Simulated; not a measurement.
All numbers below come from DFT PBE, scalar-relativistic, plane waves, PAW. Cutoff 420 eV, Γ-centred meshes of about 0.25 Å⁻¹ or finer for metals and 0.3 Å⁻¹ for insulators (2π included), Gaussian smearing. Collinear spin where magnetic atoms keep a moment.

These are static total energies at zero pressure.

Compare these two cells of TiGe4Pd2, each relaxed at this level.

A. (ferromagnetic moments up to 0.4 μB)

```
CELL_PARAMETERS angstrom
4.45239 0.00000 0.00000
0.00000 4.45239 0.00000
0.00000 0.00000 6.06370
ATOMIC_POSITIONS crystal
Ti 0.50000 0.50000 0.00000
Ge 0.00000 0.50000 0.73993
Ge 0.50000 0.00000 0.73993
Ge 0.00000 0.50000 0.26007
Ge 0.50000 0.00000 0.26007
Pd 0.50000 0.50000 0.50000
Pd 0.00000 0.00000 0.00000
```

B. (no moments)

```
CELL_PARAMETERS angstrom
5.69627 -1.92144 0.00000
5.69627 1.92144 0.00000
-1.11997 0.00000 5.77225
ATOMIC_POSITIONS crystal
Ti 0.00000 0.00000 0.00000
Ge 0.81178 0.81178 0.20197
Ge 0.18822 0.18822 0.79803
Ge 0.46239 0.46239 0.68524
Ge 0.53761 0.53761 0.31477
Pd 0.19412 0.19412 0.33677
Pd 0.80588 0.80588 0.66323
```

Problem. Which is lower in energy, and by how much?

Solution. A is lower, by 55 meV/atom. A has space group P4/mmm (No. 123), 17.2 Å³/atom and no gap on its mesh; B has space group C2/m (No. 12), 18.1 Å³/atom and no gap. Counting Ge atoms around Pd and Ti (those within 1.25 times the shortest such distance or 1.15 times the sum of covalent radii; a plus sign parts nearer from farther groups), A has Ti 8, Pd 8 and B has Ti 6, Pd 5+1. B holds Ge–Ge pairs (shortest 2.49 Å); in A the shortest Ge–Ge distance is 2.91 Å, near bonding range too. Their magnetic states differ too, which can make part of the margin. The denser one is the lower, and pressure would at first widen the difference. Both come from trial cells of a structure search.

Another magnetic order may lie lower. Trial moments fell under 0.15 μB along the way in C2/m; another start might hold them. With atoms moved at random, A came back. B had no clear such test and can be a saddle point.

Wall-clock times, where recorded: PBE single point (7 atoms), 81 s on one thread; PBE cell relaxation (2 runs, 7 atoms), 5.2 to 5.7 min each on one thread; PBE phonon run, 35 min on 3 threads. They ran on Intel Xeon at 2.7 GHz. Launch command of the longest: `dft run input.yaml --threads 3 --pin off --max-ram 7680MiB --backend cpu --events-out ev --progress --plain --runs-dir out`. Each time covers all that its run computed. The hosts were shared, and the program was a development build.
